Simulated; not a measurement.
# What a change of settings does to a run on Tl2S

The structure comes from a relaxation in the same program, started in the fluorite type, and has space group Fm-3m. Whether it is a known phase or the ground state wasn't checked.

First run: DFT, PBE, all-electron PAW with datasets made for the crystal, scalar-relativistic.

Command: `dft run input.yaml --threads 1 --pin off --max-ram 4096MiB --backend cpu --events-out ev --progress --plain --runs-dir out` The run took 15 s on 1 thread of Arm Neoverse V2, on a shared host, peak memory 0.52 GiB.

```yaml
crystal:
  lattice:
    - [0.0, 3.6859906502, 3.6859906502]
    - [3.6859906502, 0.0, 3.6859906502]
    - [3.6859906502, 3.6859906502, 0.0]
  atoms:
    - { symbol: S, position: [0.0, 0.0, 0.0] }
    - { symbol: Tl, position: [0.25, 0.25, 0.25] }
    - { symbol: Tl, position: [0.75, 0.75, 0.75] }
kpoints:
  mp_grid: { grid: [10, 10, 10] }
  band_path:
    path:
      - [0.0, 0.0, 0.0]
      - [0.5, 0.0, 0.5]
      - [0.625, 0.25, 0.625]
      - [0.375, 0.375, 0.75]
      - [0.0, 0.0, 0.0]
      - [0.5, 0.5, 0.5]
      - [0.5, 0.25, 0.75]
      - [0.5, 0.0, 0.5]
    npoints: 8
scf:
  occupations: { method: fermi_dirac, width: 0.05 }
hamiltonian:
  xc: pbe
  pseudopotentials: { kind: all_electron, datasets: crystal }
output:
  forces: true
  stress: true
  eigenvalues: true
  efg: { contact_densities: true }
```

Result: converged; pressure 0.01 GPa; a gap of under 0.03 eV on the k mesh; 9 SCF iterations.

No spin–orbit coupling, which matters for the heavy atoms here.

The input is then changed:

```diff
@@ -22,5 +22,6 @@
     npoints: 8
 scf:
-  occupations: { method: fermi_dirac, width: 0.05 }
+  occupations: { method: gaussian, width: 0.01 }
+  mixing: { preconditioner: kerker }
 hamiltonian:
   xc: pbe
```

(1) What does the second run give?

## Answers

(1) It converged; energy at zero smearing +0.2 meV/atom from the first run; pressure 0.02 GPa; a gap of under 0.03 eV on the k mesh; 11 SCF iterations.
